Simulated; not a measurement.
**BiF3 (Fm-3m): G0W0 and the treatment of frequencies and band sums**

```yaml
crystal:
  lattice:
    - [0.00000, 2.93000, 2.93000]
    - [2.93000, 0.00000, 2.93000]
    - [2.93000, 2.93000, 0.00000]
  atoms:
    - { symbol: Bi, position: [0.00000, 0.00000, 0.00000] }
    - { symbol: F, position: [0.25000, 0.25000, 0.25000] }
    - { symbol: F, position: [0.50000, 0.50000, 0.50000] }
    - { symbol: F, position: [0.75000, 0.75000, 0.75000] }
```

Held fixed:

```json
{
  "orbitals": "PBE",
  "datasets": "hard PAW set made for 700 eV",
  "k mesh": "4×4×4",
  "response cutoff": "200 eV",
  "wave cutoff": "700 eV",
  "spin-orbit coupling": "off"
}
```

The gap is read from k = (0.25, -0.5, -0.25) to k = (0, 0.25, 0.25), linearised, between the Kohn-Sham band edges among the points solved. The direct gap is read between the top filled and lowest empty Kohn-Sham band at Γ. ε∞ is the electronic dielectric constant on this mesh. Runs with cut sums weigh the q → 0 term analytically. The completed-sum build treats it its own way, which on a coarse mesh shifts the gap as well.

(1) Taking contour deformation, sums cut at 324 empty bands as the reference, which of the others (plasmon pole fitted at 26.69i eV, sums cut at 324 empty bands; contour deformation, 132 empty bands and completed sums (trial build, its own q → 0 term)) gives the gap farthest from it?

Answers

(1) Farthest from contour deformation, sums cut at 324 empty bands in the G0W0 gap: contour deformation, 132 empty bands and completed sums (trial build, its own q → 0 term) (+0.43 eV). The nearest differs by 0.005 eV.

| treatment | KS gap (eV) | G0W0 gap (eV) | direct at Γ (eV) | ε∞ |
| --- | --- | --- | --- | --- |
| contour deformation, sums cut at 324 empty bands | 3.82 | 5.26 | 8.21 | 4.6 |
| plasmon pole fitted at 26.69i eV, sums cut at 324 empty bands | 3.82 | 5.25 | 8.42 | 4.6 |
| contour deformation, 132 empty bands and completed sums (trial build, its own q → 0 term) | 3.82 | 5.69 | 8.36 | 4.6 |

The cell is a model at fixed atoms and needn't be the relaxed known crystal. Points k are given in fractions of the reciprocal vectors. The mesh is coarse, so these are values at the stated settings, not converged ones. Band sums or response are cut, so the gap isn't at its basis limit. The gap is read on the mesh, and the crystal's band edges can lie off it. Meshes this coarse can overestimate the dielectric constant by a tenth and more.
